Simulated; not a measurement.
## (10−10) slabs of wurtzite AlN: levels below vacuum by thickness and ending

Calculated with an electronic-structure code (density functional theory, PAW, plane waves); no spin–orbit coupling unless a column names it. Both faces alike, 1×1 cell, over 10 Å of vacuum, atoms relaxed with PBEsol at the bulk lattice; levels by HSE06 on a 3×4×1 mesh. Either level can be a surface state, most often on bare faces.

| ending | thickness as cut (Å) | top filled level below vacuum (eV) | lowest empty level below vacuum (eV) | gap (eV) | PBEsol gap (eV) |
| --- | --- | --- | --- | --- | --- |
| bare | 9.0 | 6.39 | 2.50 | 3.89 | 2.69 |
| bare | 14.4 | 6.38 | 2.40 | 3.98 | 2.78 |
| bare | 19.8 | 6.39 | 2.38 | 4.01 | 2.81 |

The gap widens as the bare slab thickens, the reverse of what quantum confinement would give. Nearly all of the change comes from the lowest empty level, which moves from 2.50 to 2.38 eV below vacuum, while the top filled level stays put. Together with a gap far below that of bulk AlN, this suggests that the empty level is a surface state derived from Al dangling bonds. Its counterparts on the two faces probably interact through the thinnest slab, pushing the lower combination down, and this splitting fades as the faces move apart.

The nonpolar surface exposes equal numbers of Al and N dangling bonds. Electrons pass from the Al to the more electronegative N, leaving filled N lone pairs and empty Al orbitals, so a gap survives without passivation. The small change between the two thicker slabs indicates that the surface gap is nearly converged with thickness. The depth of the empty level should not, however, be read as the electron affinity of the bulk conduction band.

Run times: 3 of the runs behind this (inputs of 32 atoms) took 8.9 to 39 s of wall time each, on one NVIDIA H100 GPU, with 2 threads of AMD EPYC 7R13. For example: HSE06 single point, 39 s. Launch command: `dft run in.yaml --threads 2 --pin off --max-ram 30400MiB --runs-dir r --events-out ev --progress --plain --backend cuda --devices 0, --max-vram 18GiB`. The hosts were shared, and the program was a development build.
